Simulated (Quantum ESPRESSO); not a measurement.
CuO: zone-centre phonons under several settings

```
CELL_PARAMETERS angstrom
2.55255 0.00000 0.00000
0.00000 2.55255 0.00000
0.00000 0.00000 2.55255
ATOMIC_POSITIONS crystal
Cu 0.00000 0.00000 0.00000
O 0.50000 0.50000 0.50000
```

Measurements of this composition are mostly on another form, of space group No. 15.

All runs used Quantum ESPRESSO 7.5; potentials SSSP 1.3 efficiency PBE; k mesh 10 × 10 × 10; relaxed cell; no spin polarisation; cutoff 748 eV; occupations cold, width 0.2 eV.

| level | volume (Å³/atom) | pressure (GPa) | lowest optical mode without the field (cm⁻¹) |
| --- | --- | --- | --- |
| PBE | 9.12 | 0.3 | 134 |
| PBE+D2 | 8.83 | 0.2 | 162 |
| PBE+D3(BJ) | ? | 0.2 | ? |
| rPW86PBE+rVV10 | 9.28 | 0.3 | 132 |
| rev-vdW-DF2 | 8.89 | 0.2 | 164 |

Q: What stands in the row left open?

A: Volume 8.84 Å³/atom; lowest optical mode without the field 170 cm⁻¹.

Caveats: the mesh is thin for the phonons of a metal; an odd number of electrons without spin polarisation forces a metal; a magnetic or distorted state may lie lower; the run has no spin polarisation; pairwise dispersion overbinds metals, which lowers pressure and volume (some runs); the potentials were made for another functional, which shifts forces and pressure (some runs).

For the row left open. Caveat: the mesh is thin for the phonons of a metal; an odd number of electrons without spin polarisation forces a metal; a magnetic or distorted state may lie lower; the run has no spin polarisation; pairwise dispersion overbinds metals, which lowers pressure and volume.

Time and hardware: 5 timed runs behind this needed 4.5 to 8.6 min of wall time each (median 4.6 min), on one thread of Arm Neoverse V1. Among them: PBE+D2 phonon run, 4.5 min; PBE phonon run, 4.6 min; rev-vdW-DF2 phonon run, 8.6 min. This isn't a like-for-like benchmark. The hosts were shared with other jobs.
